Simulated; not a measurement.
# What a trial cell of YTiGeAs3 relaxes into

All numbers below come from DFT PBE, scalar-relativistic, plane waves, PAW. Cutoff 420 eV, Gaussian smearing, Γ-centred meshes. Cell and atoms relax first on a coarse mesh, the cell is then made exact in the group found at 0.06 to 0.08 Å, and last on a converged mesh; the steps can't lower the symmetry of their start. No spin polarisation.

A trial structure of YTiGeAs3 was built thus: species swapped into a database cell of ZrScMnNi3 (R3m, No. 160), with Ge on the Zr sites, Y on the Sc sites, Ti on the Mn sites and As on the Ni sites. The dimensions are guesses.

```xyz
6
Lattice="2.9187 1.6851 4.7513 -2.9187 1.6851 4.7513 0.0000 -3.3702 4.7513" Properties=species:S:1:pos:R:3 pbc="T T T"
Y     0.0000    0.0000    3.5661
Ti    0.0000    0.0000    8.9069
Ge    0.0000    0.0000   14.2491
As   -1.4582   -0.8419    6.5344
As    1.4582   -0.8419    6.5344
As    0.0000    1.6838    6.5344
```

Energies over the elements count from the elements' standard structures at the same level, with no fitted energy shifts.

Question: Where does the relaxation end?

Answer: The symmetry stays R3m (No. 160). The volume per atom shrinks by 5.3 %, from 23.4 to 22.1 Å³. The shortest distance goes from 2.91 Å (Ti–As) to 2.51 Å (Ge–As). The ratio c/a of the conventional cell changes by a factor of 0.62. Conventional cell: a = 6.733 Å, c = 10.146 Å. Around Y lie 1 Ge at 2.96 Å, 3 As at 3.03 Å and 6 As at 3.49 Å; Ti is surrounded by 6 As at 2.58–2.60 Å and 1 Ge at 2.84 Å; Ge is surrounded by 3 As at 2.51 Å, 1 Ti at 2.84 Å and 1 Y at 2.96 Å; As has 1 Ge at 2.51 Å, 2 Ti at 2.58–2.60 Å and 1 Y at 3.03 Å.

```
Y Ti Ge As
1.0
     3.36639    1.94359    3.38190
    -3.36639    1.94359    3.38190
     0.00000   -3.88718    3.38190
Y Ti Ge As
1 1 1 3
Direct
  0.23085 0.23085 0.23085
  0.65885 0.65885 0.65885
  0.93870 0.93870 0.93870
  0.17128 0.62516 0.62516
  0.62516 0.17128 0.62516
  0.62516 0.62516 0.17128
```

Question: How does it come out in energy, and is it a metal?

Answer: The formation energy is −0.44 eV/atom and the gap on the 6×6×6 mesh of the 6-atom cell is 0 eV (a metal).

The last run used Gaussian smearing of 0.01 eV. The reference form of As is held partly by dispersion forces, which this level lacks. A structure relaxed within its symmetry needn't be a true minimum. Another cell of the same search, in P1, lies 205 meV/atom lower, so this cell isn't the stable form at this level.

Run times: 3 of the runs behind this (PBE cell relaxation; inputs of 6 atoms) took 3.2 to 8.5 min of wall time each, on one thread of Intel Xeon at 2.7 GHz. Launch command: `dft run input.yaml --threads 1 --pin off --max-ram 2560MiB --backend cpu --events-out ev --progress --plain --runs-dir out`. The hosts were shared with other jobs. The program was a development build.
